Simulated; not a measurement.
# ScS: the cost of one run

Method: DFT PBE, scalar-relativistic, plane waves, PAW.

1 further run of the same task is left out (set aside as unsound or not needed).

## Step 1: Starting point

Symmetry: Fm-3m, No. 225, cubic system. The conventional cell has a = 5.218 Å, b = 5.218 Å, c = 5.218 Å, α = 90.00°, β = 90.00°, γ = 90.00°. Sc (site symmetry m-3m) has 6 S at 2.61 Å as nearest neighbours. S (site symmetry m-3m) is surrounded by 6 Sc at 2.61 Å.

As a file:

```cif
data_structure
_symmetry_space_group_name_H-M 'P 1'
_symmetry_Int_Tables_number 1
_cell_length_a 3.6896
_cell_length_b 3.6896
_cell_length_c 3.6896
_cell_angle_alpha 60.000
_cell_angle_beta 60.000
_cell_angle_gamma 60.000
_cell_volume 35.52
loop_
_atom_site_label
_atom_site_type_symbol
_atom_site_fract_x
_atom_site_fract_y
_atom_site_fract_z
_atom_site_occupancy
Sc1 Sc 0.50000 0.50000 0.50000 1
S1 S 0.00000 0.00000 0.00000 1
```

It is the result of an earlier relaxation at this level (volume 17.76 Å³/atom; gap on the mesh: none (metal)).

## Step 2: Next: the cluster of 8 host atoms, cut as a sphere about cell point 1/4, shaken

The cluster is cut from the relaxed crystal and set in a periodic box with vacuum round it. Its excess energy counts from the bulk, -1520.8219 eV an atom.

The cell holds 4 Sc, 4 S: a = 11.100 Å, b = 11.400 Å, c = 11.700 Å, α = 90.00°, β = 90.00°, γ = 90.00°.

## Step 3: The relaxation run

input.yaml reads:

```yaml
crystal:
  lattice:
    - [11.1, 0.0, 0.0]
    - [0.0, 11.4, 0.0]
    - [0.0, 0.0, 11.7]
  atoms:
    - { symbol: Sc, position: [0.3856245886, 0.3860453045, 0.3895844307], spin: 1.2 }
    - { symbol: S, position: [0.6239493439, 0.3850580037, 0.3875896731], spin: 0.4 }
    - { symbol: Sc, position: [0.3740920168, 0.6187911773, 0.6149989148], spin: 1.2 }
    - { symbol: S, position: [0.6131662047, 0.6170131497, 0.6125701537], spin: 0.4 }
    - { symbol: Sc, position: [0.620333362, 0.3883235507, 0.6132830827], spin: 1.2 }
    - { symbol: S, position: [0.3871655203, 0.3821292117, 0.6013728856], spin: 0.4 }
    - { symbol: Sc, position: [0.6196340273, 0.6141593714, 0.3919907875], spin: 1.2 }
    - { symbol: S, position: [0.384132156, 0.6137384057, 0.3936877106], spin: 0.4 }
basis:
  ecutwfc: 420
kpoints:
  mp_grid: { grid: [1, 1, 1] }
hamiltonian:
  xc: pbe
scf:
  occupations: { method: gaussian, width: 0.05 }
output:
  forces: true
  eigenvalues: true
  populations: true
  write_density: true
  write_potential: true
  elf: true
  volumetric_format: npy
magnetization:
  spin_polarized: true
relax:
  adjacent_minimum: "off"
  f_tol: 0.03
  max_steps: 40
```

On the command line:

```bash
$ dft run input.yaml --threads 4 --pin off --max-ram 11264MiB --backend cpu --events-out ev --progress --plain --runs-dir out
```

What time and memory should one allow on 4 threads of Arm Neoverse V2, shared host?

About 73 s, with a peak of 1.2 GiB.
